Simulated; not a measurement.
A plane-wave DFT run (scalar-relativistic PAW potentials unless the input names others): input and command.

```yaml
crystal:
  lattice:
    - [4.2525543576, 0.0, 0.0]
    - [-2.1262771788, 3.6828201046, 0.0]
    - [0.0, 0.0, 27.519001572]
  atoms:
    - { symbol: Mg, position: [0.0, 0.0, -0.0001185668] }
    - { symbol: Se, position: [0.0, 0.0, 0.0942866887] }
    - { symbol: Mg, position: [0.3333333333, 0.6666666667, 0.1247134111] }
    - { symbol: Se, position: [0.3333333333, 0.6666666667, 0.2191463845] }
    - { symbol: Mg, position: [0.0, 0.0, 0.2495905846] }
    - { symbol: Se, position: [0.0, 0.0, 0.3440210063] }
    - { symbol: Mg, position: [0.3333333333, 0.6666666667, 0.3743725621] }
    - { symbol: Se, position: [0.3333333333, 0.6666666667, 0.4689879295] }
    - { symbol: Mg, position: [0.6666666667, 0.3333333333, 0.4998814332] }
    - { symbol: Se, position: [0.6666666667, 0.3333333333, 0.5942866887] }
    - { symbol: Mg, position: [0.3333333333, 0.6666666667, 0.6247134111] }
    - { symbol: Se, position: [0.3333333333, 0.6666666667, 0.7191463845] }
    - { symbol: Mg, position: [0.6666666667, 0.3333333333, 0.7495905846] }
    - { symbol: Se, position: [0.6666666667, 0.3333333333, 0.8440210063] }
    - { symbol: Mg, position: [0.3333333333, 0.6666666667, 0.8743725621] }
    - { symbol: Se, position: [0.3333333333, 0.6666666667, 0.9689879295] }
basis:
  ecutwfc: 420
kpoints:
  mp_grid: { grid: [6, 6, 1] }
hamiltonian:
  xc: pbe
scf:
  occupations: { method: gaussian, width: 0.02 }
  max_iter: 100
output:
  forces: true
  eigenvalues: true
  stress: true
magnetization:
  spin_polarized: true
  initial_magnetization: 1
```

```bash
dft run input.yaml --threads 1 --pin off --max-ram 2560MiB --backend cpu --events-out ev --progress --plain --runs-dir out
```

Abridged log:
```
Pseudopotentials: kind: paw
Pseudopotential: Mg, paw, valence charge 10, recommended cutoff 420 eV (normal)
Pseudopotential: Se, paw, valence charge 16, recommended cutoff 420 eV (normal)
Functional definition: PBE
Crystal: 16 atoms, lattice volume = 430.986 Å³
Basis set: ecut = 420 eV, 8389 PW (Γ), exchange–correlation on 60×60×384 points (8 copies of the dense FFT grid, shifted against one another)
Bands: 126, of which v1, the nominal top of the filled ones, is band 104 counted from 1 (103 counted from 0)
Symmetry: 12 space group operations
Space group: P63mc (ITA 186), of the structure as read, at distance tolerance 7.6e-5 Å
Magnetic group: BNS 186.203 (UNI 1433), of the structure as read, at distance tolerance 7.6e-5 Å
k-points: 7 of 36
Initial density: superposition of atomic densities (chi_scale 0.1, normalization cell, long waves kept (reshape's long-wave potential 0.01 eV rms))
Starting moments: Σ|m| = 1 μB on 16 of 16 sites
Initial wavefunctions: pseudopotential atomic-orbital guess
Functional: x = pbe(κ = 0.804, μ = 0.21951497), c = pbe(β = 0.06672455)
SCF iter   1: F=—  HF=-59163.250980 eV  |F-HF|=—  |Δ(HF+E_count)|=         —  Δρ=2.44e-2 (↑2.02e-2 ↓2.44e-2) dr2=5.88e0  dr2_m=1.10e-1  M=1.000 μB ∫|m|=1.021 μB  β_m=1.00  ethr=2.82e-3  ⟨swp⟩=2.0  Hψ=9695  notcnv=0
spin=Collinear: Resta preconditioning applied to the charge; magnetization (m = ρ↑ − ρ↓) channel mixes plain (no charge-response kernel on spin).
SCF iter   2: F=—  HF=-59163.828501 eV  |F-HF|=—  |Δ(HF+E_count)|=         —  Δρ=1.54e-2 (↑1.54e-2 ↓1.54e-2) dr2=3.04e0  dr2_m=1.04e-2  M=0.000 μB ∫|m|=0.038 μB  β_m=0.30  ethr=2.82e-3  ⟨swp⟩=2.2  Hψ=2065  notcnv=0
Mixer restart at iter 2: flushing history
SCF iter   3: F=—  HF=-59163.446705 eV  |F-HF|=—  |Δ(HF+E_count)|=   3.82e-1  Δρ=1.11e-2 (↑1.10e-2 ↓1.11e-2) dr2=1.69e0  dr2_m=5.08e-3  M=0.000 μB ∫|m|=0.028 μB  β_m=0.30  ethr=1.46e-3  ⟨swp⟩=2.1  Hψ=2074  notcnv=0
SCF iter   4: F=—  HF=-59163.180877 eV  |F-HF|=—  |Δ(HF+E_count)|=   2.66e-1  Δρ=2.88e-3 (↑2.42e-3 ↓2.88e-3) dr2=1.23e-1  dr2_m=2.45e-3  M=0.000 μB ∫|m|=0.021 μB  β_m=0.30  ethr=8.10e-4  ⟨swp⟩=3.7  Hψ=3177  notcnv=0  defer=15
SCF iter   5: F=—  HF=-59163.174837 eV  |F-HF|=—  |Δ(HF+E_count)|=   6.04e-3  Δρ=1.15e-3 (↑1.01e-3 ↓1.15e-3) dr2=2.19e-2  dr2_m=1.17e-3  M=0.000 μB ∫|m|=0.015 μB  β_m=0.30  ethr=5.91e-5  ⟨swp⟩=2.4  Hψ=3516  notcnv=0  defer=42
SCF iter   6: F=—  HF=-59163.188994 eV  |F-HF|=—  |Δ(HF+E_count)|=   1.42e-2  Δρ=7.65e-4 (↑7.65e-4 ↓6.31e-4) dr2=3.86e-3  dr2_m=5.70e-4  M=0.000 μB ∫|m|=0.011 μB  β_m=0.30  ethr=1.05e-5  ⟨swp⟩=2.1  Hψ=3446  notcnv=0  defer=42
SCF iter   7: F=—  HF=-59163.196455 eV  |F-HF|=—  |Δ(HF+E_count)|=   7.46e-3  Δρ=3.31e-4 (↑3.31e-4 ↓2.92e-4) dr2=3.01e-4  dr2_m=2.78e-4  M=0.000 μB ∫|m|=0.008 μB  β_m=0.30  ethr=1.86e-6  ⟨swp⟩=2.2  Hψ=3447  notcnv=0  defer=42
SCF iter   8: F=—  HF=-59163.196978 eV  |F-HF|=—  |Δ(HF+E_count)|=   5.23e-4  Δρ=2.14e-4 (↑2.14e-4 ↓2.07e-4) dr2=1.25e-4  dr2_m=1.36e-4  M=0.000 μB ∫|m|=0.006 μB  β_m=0.30  ethr=1.45e-7  ⟨swp⟩=2.0  Hψ=3149  notcnv=0  defer=42
Mixer restart at iter 8: flushing history
spin-set hold released at iteration 8 (site moments contracting): the magnetisation degrees of freedom join the quasi-Newton model from the next iteration; the mixer history was flushed
SCF iter   9: F=—  HF=-59163.197223 eV  |F-HF|=—  |Δ(HF+E_count)|=   2.45e-4  Δρ=1.57e-4 (↑1.57e-4 ↓1.51e-4) dr2=1.03e-4  dr2_m=6.69e-5  M=0.000 μB ∫|m|=0.005 μB  β_m=0.56  ethr=6.01e-8  ⟨swp⟩=2.0  Hψ=3176  notcnv=0  defer=42
SCF iter  10: F=—  HF=-59163.197666 eV  |F-HF|=—  |Δ(HF+E_count)|=   4.43e-4  Δρ=4.11e-5 (↑2.80e-5 ↓4.11e-5) dr2=1.32e-5  dr2_m=1.40e-6  M=0.000 μB ∫|m|=0.001 μB  β_m=0.62  ethr=4.95e-8  ⟨swp⟩=2.0  Hψ=3178  notcnv=0  defer=42
SCF iter  11: F=—  HF=-59163.197354 eV  |F-HF|=—  |Δ(HF+E_count)|=   3.12e-4  Δρ=1.15e-5 (↑1.13e-5 ↓1.15e-5) dr2=3.05e-6  dr2_m=3.99e-8  M=0.000 μB ∫|m|=0.000 μB  β_m=0.81  ethr=6.32e-9  ⟨swp⟩=2.5  Hψ=3136  notcnv=0  defer=42
SCF iter  12: F=—  HF=-59163.197364 eV  |F-HF|=—  |Δ(HF+E_count)|=   9.62e-6  Δρ=3.86e-6 (↑3.86e-6 ↓3.83e-6) dr2=5.43e-7  dr2_m=8.23e-10  M=0.000 μB ∫|m|=0.000 μB  β_m=0.90  ethr=1.46e-9  ⟨swp⟩=2.0  Hψ=2138  notcnv=0  defer=42
SCF iter  13: F=—  HF=-59163.197365 eV  |F-HF|=—  |Δ(HF+E_count)|=   1.69e-6  Δρ=1.15e-6 (↑9.17e-7 ↓1.15e-6) dr2=2.74e-8  dr2_m=3.00e-10  M=0.000 μB ∫|m|=0.000 μB  β_m=0.95  ethr=4.81e-11  ⟨swp⟩=4.9  Hψ=6853  notcnv=0
SCF iter  14: F=-59163.197365 eV  HF=-59163.197365 eV  |F-HF|=1.21e-9  |Δ(HF+E_count)|=   4.78e-8  Δρ=2.42e-7 (↑2.15e-7 ↓2.42e-7) dr2=1.05e-9  dr2_m=1.08e-11  M=0.000 μB ∫|m|=0.000 μB  ethr=1.32e-11  ⟨swp⟩=3.6  Hψ=4958  notcnv=0
SCF 1 converged in 14 iterations: F = -59163.197365 eV  dr2 = 1.05e-9
WARN: the starting moments were not kept: the SCF closed with an absolute magnetisation of 1.0e-5 μB, where they sum to 1 μB in size (16 sites). That is at most 0.1 of that sum. Measured as dr2_m measures the in/out step, that magnetisation stands 1.3e-12 eV from none, at or under the dr2_threshold of 1.0e-7 eV: it is no larger than a step whose dr2_m would equal this threshold. The system may hold no moment; this SCF shows only that its start led to no more than that. To try another start: raise the starting moments (crystal.atoms[].spin, magnetization.per_species, magnetization.initial_magne ...
SCF converged after 14 iterations
Magnetization: 0.0000 μB (104.0000 up, 104.0000 down)
Absolute magnetization: 0.0000 μB (∫|ρ↑−ρ↓|, with the PAW one-centre terms)
Spin contamination: 0.0000 ħ² per cell (⟨S²⟩ above its minimum at these occupations)
Per-site moments (μB) at R_I (Å): [(-1.35406422e-7, 1.07164957), (6.06692431e-7, 1.07005123), (-1.63076235e-7, 1.07005123), (2.97529537e-7, 1.07011529), (-8.73314133e-8, 1.07011529), (3.65760533e-7, 1.06977612), (-1.24260572e-7, 1.06977612), (5.16323309e-7, 1.07177328), (-1.35406421e-7, 1.07164957), (6.06692431e-7, 1.07005123), (-1.63076234e-7, 1.07005123), (2.97529537e-7, 1.07011529), (-8.73314125e-8, 1.07011529), (3.65760533e-7, 1.06977612), (-1.24260573e-7, 1.06977612), (5.16323309e-7, 1.07177328)]
Free energy (F): -59163.197365 eV
Harris-Foulkes:  -59163.197365 eV  (|F-HF|=1.21e-9)
Internal energy: -59163.197365 eV  (E = F + TS)
E sigma→0 (E₀):  -59163.197365 eV
Fermi energy:    5.265226 eV
--- Forces (eV/Å), atoms counted from 1 ---
  atom   1  Mg     0.00000000     0.00000000     0.00008996
  atom   2  Se     0.00000000     0.00000000     0.00027968
  atom   3  Mg     0.00000000     0.00000000     0.00007212
  atom   4  Se     0.00000000     0.00000000    -0.00004775
  atom   5  Mg     0.00000000     0.00000000     0.00007840
  atom   6  Se     0.00000000     0.00000000     0.00001380
  atom   7  Mg     0.00000000     0.00000000    -0.00081092
  atom   8  Se     0.00000000     0.00000000     0.00031980
  atom   9  Mg     0.00000000     0.00000000     0.00008996
  atom  10  Se     0.00000000     0.00000000     0.00027968
  atom  11  Mg     0.00000000     0.00000000     0.00007212
  atom  12  Se     0.00000000     0.00000000    -0.00004775
  atom  13  Mg     0.00000000     0.00000000     0.00007840
  atom  14  Se     0.00000000     0.00000000     0.00001380
  atom  15  Mg     0.00000000     0.00000000    -0.00081092
  atom  16  Se     0.00000000     0.00000000     0.00031980
--- Stress (GPa, compression-positive) ---
       -0.000095       0.000000       0.000000
        0.000000      -0.000095       0.000000
        0.000000       0.000000      -0.001670
  P = ⅓ Tr σ = -0.0006 GPa (-0.006 kbar)
```

Apart from outputs, empty bands and the relaxation, which only the reference makes, the input differs from a reference run on usual settings in magnetization: not typed → {"spin_polarized": true, "initial_magnetization": 1}; scf.max_iter: not typed → 100. The reference, at the same geometry, ended its own course with pressure 0.00 GPa, largest force 0.001 eV/Å, gap on the mesh 2.55 eV. This run converged in 14 SCF iterations with an energy at zero smearing within 0.01 meV/atom of the reference's, pressure 0.00 GPa, largest force 0.001 eV/Å, gap on the mesh 2.55 eV.

It took 2.2 min on 1 thread of AMD EPYC 7R43 64-Core Processor (Zen 3), on a shared host, peak memory 1.2 GiB.